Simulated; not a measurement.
All numbers below come from DFT PBE, scalar-relativistic, plane waves, PAW. The final run on the 4-atom cell used 420 eV, a Γ-centred 18×18×6 mesh, 0.10 eV smearing and collinear spin.

Energies over the elements count from the elements' standard structures at the same level, with no fitted energy shifts.

Question: Suggest a trial structure for a hexagonal metal with formula KVAs2, with a formation energy near −0.19 eV/atom and a density near 4.61 g/cm³, in a cell of 4 atoms.

Answer: KVAs2, space group P-6m2 (No. 187). Around K lie 6 As at 3.30 Å and 6 K at 3.43 Å; V has 6 As at 2.55 Å; As has 3 V at 2.55 Å, 1 As at 3.22 Å and 3 K at 3.30 Å.

```xyz
4
Lattice="3.4281 0.0000 0.0000 -1.7140 2.9688 0.0000 0.0000 0.0000 8.4957" Properties=species:S:1:pos:R:3 pbc="T T T"
K     1.7140    0.9896    0.0000
V     1.7140    0.9896    4.2478
As    0.0000    0.0000    5.8564
As    0.0000    0.0000    2.6392
```

The volume per atom is 21.62 Å³ and the density is 4.61 g/cm³. The formation energy is −0.19 eV/atom, the gap on the 18×18×6 mesh of the 4-atom cell is 0 eV (a metal) and the net moment per atom is 0.00 μB. The moment by site is all under 0.1 μB.

The cell was found from a structure generator's guess, not taken from experiment. Other answers may fit too; this one was computed.

The reference form of As is held partly by dispersion forces, which this level lacks. A structure relaxed within its symmetry needn't be a true minimum. Site moments count only spheres around the atoms; the net moment includes the space between them.

Wall time of the runs with 4 atoms in the input, where recorded: PBE single point, 5.5 s; PBE cell relaxation (2 runs), 13 s to 2.6 min each. They ran on one thread of AMD EPYC 9R45 (Zen 5). Launch command: `dft run input.yaml --threads 1 --pin off --max-ram 2560MiB --backend cpu --events-out ev --progress --plain --runs-dir out`. This isn't a like-for-like benchmark. The hosts were shared, so the times are rough. The program was a development build.
